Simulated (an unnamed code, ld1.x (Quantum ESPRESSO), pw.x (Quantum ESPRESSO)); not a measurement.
From atom to crystal: RRKJ potential for potassium (K)

K, norm-conserving RRKJ (Kleinman–Bylander form), made with ld1.x (Quantum ESPRESSO) 7.5 (PBEsol, scalar-relativistic). Core [Ar], reference 3d0.5 4s0.5 4p0. Waves: 4p (bound, empty): rc 4.20 bohr; 3d (bound): rc 4.20 bohr; 4s (bound): rc 4.20 bohr. Local part: the s channel. Core correction: Bessel-smoothed model core inside 2.90 bohr.

Crystal test: sc K in pw.x 7.5, no spin, 8³ k-points, Fermi–Dirac smearing 0.01 Ry, cutoffs 50/200 Ry. The reference is all-electron LAPW (unnamed code) with the same functional, mesh and smearing; V0 and B0 come from Birch–Murnaghan fits to the pressures at five volumes. Errors are pseudo minus all-electron; Δ is the rms difference of the E(V) curves that follow from these fits, minima aligned, over ±6 % about the mean V0. Mesh and smearing are coarse, so the numbers serve the comparison and aren't converged zero-temperature values; the lattice is a test structure that the element need not adopt.

All-electron: a0 = 4.241 Å (V0 = 76.30 Å³/atom), B0 = 2.8 GPa.

Problem. How far does the potential miss the all-electron equation of state?

Solution. mean pressure error (GPa): +0.00; a0 (Å): 4.243; a0 error (%): +0.03; B0 error (%): -0.4; Δ (meV/atom): 0.0. The largest radius (4.20 bohr) exceeds half the bond length (4.00 bohr), so the spheres overlap, which is one possible source of error among others.

```csv
V (Å³/atom),P all-electron (GPa),P pseudo (GPa)
72.273,0.17,0.17
74.175,0.08,0.09
76.077,0.01,0.01
77.979,-0.06,-0.06
79.881,-0.12,-0.12
```

Problem. At the middle volume, how do free energy and pressure move when the wave cutoff is lowered (ecutrho kept at four times it)?

Solution.

```json
{"cutoff (Ry)": "22", "shift of F (meV/atom)": "+0.0", "shift of P (GPa)": "+0.00"}
{"cutoff (Ry)": "30", "shift of F (meV/atom)": "+0.0", "shift of P (GPa)": "+0.00"}
{"cutoff (Ry)": "40", "shift of F (meV/atom)": "+0.0", "shift of P (GPa)": "+0.00"}
```

Input at the middle volume:

```
&control
  calculation='scf', prefix='x', pseudo_dir='./', outdir='./tmp', tstress=.true., disk_io='none'
/
&system
  ibrav=0, nat=1, ntyp=1, ecutwfc=50, ecutrho=200, nbnd=7,
  occupations='smearing', smearing='fd', degauss=0.01
/
&electrons
  conv_thr=1e-09, mixing_beta=0.4, electron_maxstep=70
/
ATOMIC_SPECIES
K 1.0 K.UPF
CELL_PARAMETERS angstrom
  4.23725362 0.00000000 0.00000000
  0.00000000 4.23725362 0.00000000
  0.00000000 0.00000000 4.23725362
ATOMIC_POSITIONS crystal
K 0.0000 0.0000 0.0000
K_POINTS automatic
8 8 8 0 0 0
```

```bash
pw.x < K.scf.in > K.scf.out
```

Lines of the output:

```
Message from routine setup:
     using ibrav=0 with symmetry is DISCOURAGED, use correct ibrav instead
     lattice parameter (alat)  =       8.0072  a.u.
     unit-cell volume          =     513.3930 (a.u.)^3
     number of electrons       =         1.00
     number of Kohn-Sham states=            7
     kinetic-energy cutoff     =      50.0000  Ry
     charge density cutoff     =     200.0000  Ry
     scf convergence threshold =      1.0E-09
     Exchange-correlation= PBESOL
     number of k points=    35  Fermi-Dirac smearing, width (Ry)=  0.0100
     iteration #  1     ecut=    50.00 Ry     beta= 0.40
     total energy              =      -2.90216710 Ry
     estimated scf accuracy    <       0.00200126 Ry
     iteration #  2     ecut=    50.00 Ry     beta= 0.40
     total energy              =      -2.90192586 Ry
     estimated scf accuracy    <       0.00067790 Ry
     iteration #  3     ecut=    50.00 Ry     beta= 0.40
     total energy              =      -2.90194400 Ry
     estimated scf accuracy    <       0.00000079 Ry
     iteration #  4     ecut=    50.00 Ry     beta= 0.40
     total energy              =      -2.90194585 Ry
     estimated scf accuracy    <       0.00000040 Ry
     iteration #  5     ecut=    50.00 Ry     beta= 0.40
     total energy              =      -2.90194586 Ry
     estimated scf accuracy    <          8.0E-09 Ry
     iteration #  6     ecut=    50.00 Ry     beta= 0.40
     total energy              =      -2.90194586 Ry
     estimated scf accuracy    <          9.4E-09 Ry
     iteration #  7     ecut=    50.00 Ry     beta= 0.40
     the Fermi energy is    -0.3959 ev
!    total energy              =      -2.90194586 Ry
     estimated scf accuracy    <          3.5E-10 Ry
     smearing contrib. (-TS)   =      -0.00333646 Ry
     The total energy is F=E-TS. E is the sum of the following terms:
     one-electron contribution =       0.27118775 Ry
     hartree contribution      =       0.00121295 Ry
     xc contribution           =      -2.81666899 Ry
     ewald contribution        =      -0.35434112 Ry
     convergence has been achieved in   7 iterations
          total   stress  (Ry/bohr**3)                   (kbar)     P=        0.11
     Message from routine punch:
     Nothing written, as per user request (disk_io='none')
```

The run at the middle volume (35 k-points, 7 iterations) took about 8.2 s on one core of a shared host (Neoverse-V1, 32 threads, 247 GiB, load 8).
